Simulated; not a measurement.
Computed with DFT PBE, scalar-relativistic, plane waves, PAW. All cells share a 420 eV cutoff and Γ-centred k meshes spaced at most about 0.3 Å⁻¹ (about 0.25 or finer for metals, 2π included). No spin polarisation.

Temperature and zero-point effects are left out.

Two relaxed structures of ZrTi5N6:

A.

```cif
data_structure
_symmetry_space_group_name_H-M 'P4/mmm'
_symmetry_Int_Tables_number 123
_cell_length_a 3.0598
_cell_length_b 3.0598
_cell_length_c 12.9372
_cell_angle_alpha 90.000
_cell_angle_beta 90.000
_cell_angle_gamma 90.000
_cell_volume 121.12
loop_
_atom_site_label
_atom_site_type_symbol
_atom_site_symmetry_multiplicity
_atom_site_Wyckoff_symbol
_atom_site_fract_x
_atom_site_fract_y
_atom_site_fract_z
_atom_site_occupancy
Zr1 Zr 1 d 0.50000 0.50000 0.50000 1
Ti1 Ti 2 g 0.00000 0.00000 0.67798 1
Ti2 Ti 2 h 0.50000 0.50000 0.16366 1
Ti3 Ti 1 a 0.00000 0.00000 0.00000 1
N1 N 2 g 0.00000 0.00000 0.83777 1
N2 N 2 h 0.50000 0.50000 0.67393 1
N3 N 1 b 0.00000 0.00000 0.50000 1
N4 N 1 c 0.50000 0.50000 0.00000 1
```

B.

```cif
data_structure
_symmetry_space_group_name_H-M 'P-62m'
_symmetry_Int_Tables_number 189
_cell_length_a 5.1737
_cell_length_b 5.1737
_cell_length_c 5.1935
_cell_angle_alpha 90.000
_cell_angle_beta 90.000
_cell_angle_gamma 120.000
_cell_volume 120.39
loop_
_atom_site_label
_atom_site_type_symbol
_atom_site_symmetry_multiplicity
_atom_site_Wyckoff_symbol
_atom_site_fract_x
_atom_site_fract_y
_atom_site_fract_z
_atom_site_occupancy
Zr1 Zr 1 b 0.00000 0.00000 0.50000 1
Ti1 Ti 3 f 0.00000 0.66559 0.00000 1
Ti2 Ti 2 d 0.33333 0.66667 0.50000 1
N1 N 6 i 0.00000 0.34242 0.75460 1
```

Question: Which form is favoured at zero pressure, and by what margin per atom?

Answer: A is lower, by 89 meV/atom. A has Zr and Ti ordered on rock salt sites, space group P4/mmm (No. 123), 10.1 Å³/atom and no gap on its mesh; B has space group P-62m (No. 189), 10.0 Å³/atom and no gap. Counting N atoms around Ti and Zr (those within 1.25 times the shortest such distance or 1.15 times the sum of covalent radii, 1.27 where that leaves under three), A and B both have Zr 6, Ti 6. Both come from invented guesses.

Cells relaxed within their symmetry can be saddle points.
